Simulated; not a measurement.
Computed with DFT PBE, scalar-relativistic, plane waves, PAW, and for the lanthanide a 4f-in-core norm-conserving potential. All cells share a 630 eV cutoff and Γ-centred k meshes spaced at most about 0.3 Å⁻¹ (about 0.25 or finer for metals, 2π included). No spin polarisation.

All energies are static (0 K, no zero-point motion).

Task: Which of these relaxed structures of RbDyH4 is the lowest in energy?
1.

```cif
data_structure
_symmetry_space_group_name_H-M 'Cmmm'
_symmetry_Int_Tables_number 65
_cell_length_a 4.9034
_cell_length_b 7.0967
_cell_length_c 4.4619
_cell_angle_alpha 90.000
_cell_angle_beta 90.000
_cell_angle_gamma 90.000
_cell_volume 155.27
loop_
_atom_site_label
_atom_site_type_symbol
_atom_site_symmetry_multiplicity
_atom_site_Wyckoff_symbol
_atom_site_fract_x
_atom_site_fract_y
_atom_site_fract_z
_atom_site_occupancy
Rb1 Rb 2 a 0.00000 0.00000 0.00000 1
Dy1 Dy 2 c 0.50000 0.00000 0.50000 1
H1 H 4 i 0.50000 0.86186 0.00000 1
H2 H 4 j 0.50000 0.32270 0.50000 1
```

2.

```cif
data_structure
_symmetry_space_group_name_H-M 'P4/mmm'
_symmetry_Int_Tables_number 123
_cell_length_a 3.4545
_cell_length_b 3.4545
_cell_length_c 7.2194
_cell_angle_alpha 90.000
_cell_angle_beta 90.000
_cell_angle_gamma 90.000
_cell_volume 86.15
loop_
_atom_site_label
_atom_site_type_symbol
_atom_site_symmetry_multiplicity
_atom_site_Wyckoff_symbol
_atom_site_fract_x
_atom_site_fract_y
_atom_site_fract_z
_atom_site_occupancy
Rb1 Rb 1 d 0.50000 0.50000 0.50000 1
Dy1 Dy 1 a 0.00000 0.00000 0.00000 1
H1 H 2 g 0.00000 0.00000 0.55951 1
H2 H 2 h 0.50000 0.50000 0.13465 1
```

3.

```cif
data_structure
_symmetry_space_group_name_H-M 'F-43m'
_symmetry_Int_Tables_number 216
_cell_length_a 6.6244
_cell_length_b 6.6244
_cell_length_c 6.6244
_cell_angle_alpha 90.000
_cell_angle_beta 90.000
_cell_angle_gamma 90.000
_cell_volume 290.69
loop_
_atom_site_label
_atom_site_type_symbol
_atom_site_symmetry_multiplicity
_atom_site_Wyckoff_symbol
_atom_site_fract_x
_atom_site_fract_y
_atom_site_fract_z
_atom_site_occupancy
Rb1 Rb 4 c 0.25000 0.25000 0.25000 1
Dy1 Dy 4 a 0.00000 0.00000 0.00000 1
H1 H 16 e 0.36858 0.13142 0.86858 1
```

4.

```cif
data_structure
_symmetry_space_group_name_H-M 'Cmmm'
_symmetry_Int_Tables_number 65
_cell_length_a 7.1341
_cell_length_b 7.3381
_cell_length_c 4.0531
_cell_angle_alpha 90.000
_cell_angle_beta 90.000
_cell_angle_gamma 90.000
_cell_volume 212.18
loop_
_atom_site_label
_atom_site_type_symbol
_atom_site_symmetry_multiplicity
_atom_site_Wyckoff_symbol
_atom_site_fract_x
_atom_site_fract_y
_atom_site_fract_z
_atom_site_occupancy
Rb1 Rb 2 c 0.50000 0.00000 0.50000 1
Dy1 Dy 2 a 0.00000 0.00000 0.00000 1
H1 H 4 g 0.28409 0.00000 0.00000 1
H2 H 4 f 0.25000 0.25000 0.50000 1
```

Result: 1. The next of these, cell 2, lies 95 meV/atom higher. Forms: cell 1 Cmmm; cell 2 P4/mmm; cell 4 Cmmm; cell 3 F-43m. Counting H atoms around Dy and Rb (those within 1.25 times the shortest such distance or 1.15 times the sum of covalent radii, 1.27 where that leaves under three; a plus sign parts nearer from farther groups): cell 1 has Rb 10, Dy 6+4; cell 2 has Rb 10, Dy 8+2; cell 4 has Rb 8, Dy 2; cell 3 has Rb 12, Dy 12. Cell 2 holds H–H pairs (shortest 0.86 Å) (bonds between like non-metal atoms; other contacts aren't counted). All come from invented guesses. Even the lowest of the cells shown lies +0.05 eV/atom against the elements.

With hydrogen, zero-point motion can shift such differences by 10 meV/atom or more. Cells relaxed within their symmetry can be saddle points. Some types were kept out of the candidates beforehand, so the set may lack a known form.

The lanthanide is trivalent by construction, without f bands, f moments or other valences. The reference runs of the other elements, and any phases without the lanthanide, used 420 eV, which shifts energies against them by under 10 meV/atom. The lanthanide's reference is the lowest of its hcp, dhcp and fcc cells.
